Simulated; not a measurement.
Molecular dynamics on a 1×1×1 supercell (4 atoms) of TlSbTe₂ (ordering on rocksalt), relaxed with r2SCAN. Forces come from r2SCAN: a Langevin thermostat at fixed volume, 450 K, steps of 3 fs. Computed, non-magnetic; the trajectory is short and the cell small, so nothing here is a converged average. The structure comes from a prototype and may be hypothetical.

```yaml
crystal:
  lattice:
    - [2.2345575515, 1.2901224039, 7.9031683363]
    - [-2.2345575515, 1.2901224039, 7.9031683363]
    - [0.0, -2.5802448077, 7.9031683363]
  atoms:
    - { symbol: Tl, position: [1.0, 0.0, 0.0] }
    - { symbol: Sb, position: [0.5, 0.5, 0.5] }
    - { symbol: Te, position: [0.2392030532, 0.2392030532, 0.2392030532] }
    - { symbol: Te, position: [0.7607969468, 0.7607969468, 0.7607969468] }
kpoints:
  mp_grid: { grid: [4, 4, 4] }
hamiltonian:
  xc: r2scan
scf:
  occupations: { method: fermi_dirac, width: 0.039 }
md:
  ensemble: nvt_langevin
  temperature: 450
  timestep: 3.0
  n_steps: 20
  initial_velocities: maxwell_boltzmann
  seed: 1125
```

Command: `dft run input.yaml --threads 4 --pin off --max-ram 3686MiB --backend cpu --events-out ev --progress --plain --runs-dir out`.

Question: What wall time did it need on 4 threads of Arm Neoverse N1 (shared host), load about 0.9 per core, and how much host memory at the peak?

Answer: About 4.3 min, with a peak of 1 GiB.

```
step  t (fs)  T (K)  free energy F from step 0 (meV/atom)  kinetic energy (meV/atom)  largest force (eV/Å)
   0       0    338                                   0.0                       43.6                  0.01
   1       3    322                                   0.1                       41.6                  0.06
   2       6    423                                   0.5                       54.7                  0.12
   3       9    403                                   1.1                       52.0                  0.18
   4      12    449                                   1.9                       58.1                  0.24
   5      15    436                                   2.9                       56.4                  0.29
   6      18    493                                   4.2                       63.7                  0.35
   7      21    558                                   5.7                       72.1                  0.41
   8      24    547                                   7.3                       70.7                  0.47
   9      27    568                                   9.2                       73.4                  0.53
  10      30    691                                  11.3                       89.4                  0.60
  11      33    799                                  14.0                      103.3                  0.67
  12      36    801                                  17.1                      103.5                  0.75
  13      39    701                                  20.4                       90.6                  0.82
  14      42    662                                  23.6                       85.5                  0.88
  15      45    602                                  26.5                       77.9                  0.94
  16      48    551                                  29.3                       71.3                  0.99
  17      51    567                                  32.3                       73.2                  1.05
  18      54    488                                  35.6                       63.1                  1.09
  19      57    498                                  38.6                       64.4                  1.13
  20      60    398                                  41.2                       51.5                  1.16
```

The temperature starts at 338 K, is lowest at step 1 (322 K, 3 fs) and ends at 398 K. The first value is 3/4 of the setting, since velocities are drawn without the motion of the centre of mass and T is counted over all atoms. By the last step the atoms have moved 0.14 Å in the root mean square, the drift of the whole cell taken out, 0.18 Å at most.

Positions (Å) and forces (eV/Å) at step 20:
```
Tl   2.233   1.294   7.977    -0.100  -0.094  -0.489
Sb  -0.003  -0.003  11.642    -0.031  -0.182   1.147
Te  -0.044  -0.031   5.543    -0.123  -0.382  -0.144
Te  -0.108  -0.195  17.961     0.253   0.659  -0.514
```
